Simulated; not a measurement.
# Property card for Y2Ge3

All numbers below come from an electronic-structure code, DFT PBE, scalar-relativistic, plane waves, PAW.

Plane waves to 420 eV, a k mesh through Γ of 6×10×6 on the computed 10-atom cell and Gaussian smearing (0.10 eV); no spin polarisation.

The structure is relaxed at this level of theory with its symmetry kept, and needn't be the ground state of this composition.

```xyz
10
Lattice="7.8731 0.0000 0.0000 0.0000 4.1228 0.0000 0.0000 0.0000 6.9012" Properties=species:S:1:pos:R:3 pbc="T T T"
Y     0.0000    2.0614    3.4506
Y     1.9683    2.0614    6.6913
Y     5.9048    2.0614    0.2098
Y     3.9365    2.0614    3.4506
Ge    3.6077    0.0000    1.2621
Ge    7.5442    0.0000    5.6391
Ge    1.9683    0.0000    4.3761
Ge    0.3289    0.0000    1.2621
Ge    4.2654    0.0000    5.6391
Ge    5.9048    0.0000    2.5251
```

* Space group: Pmma (No. 51)
* Volume per atom: 151.2 bohr³
* Formation energy from the elements' standard states (uncorrected): -0.751 eV/atom
* Kohn–Sham band gap: none (metal)
* Density of states at the Fermi level: 2.3 states/eV per cell
* Orbital (Löwdin) character within 0.5 eV of the Fermi level: Y 4d 59 %, Ge 4p 32 %
* Bader charge by site (e): Y (2 in the cell) 1.52, Y (2 in the cell) 1.53, Ge (4 in the cell) -0.97, Ge (2 in the cell) -1.12

The cell was found from a structure generator's guess, not taken from experiment. Löwdin shares on free-atom orbitals overweight diffuse shells.

Wall time of the runs with 10 atoms in the input, where recorded: PBE cell relaxation, 2.8 min; PBE single point, 3.8 min. They ran on one thread of Intel Xeon 6975P-C (Granite Rapids). Launch command: `dft run input.yaml --threads 1 --pin off --max-ram 2560MiB --backend cpu --events-out ev --progress --plain --runs-dir out`. This isn't a like-for-like benchmark. The hosts were shared, and the program was a development build.
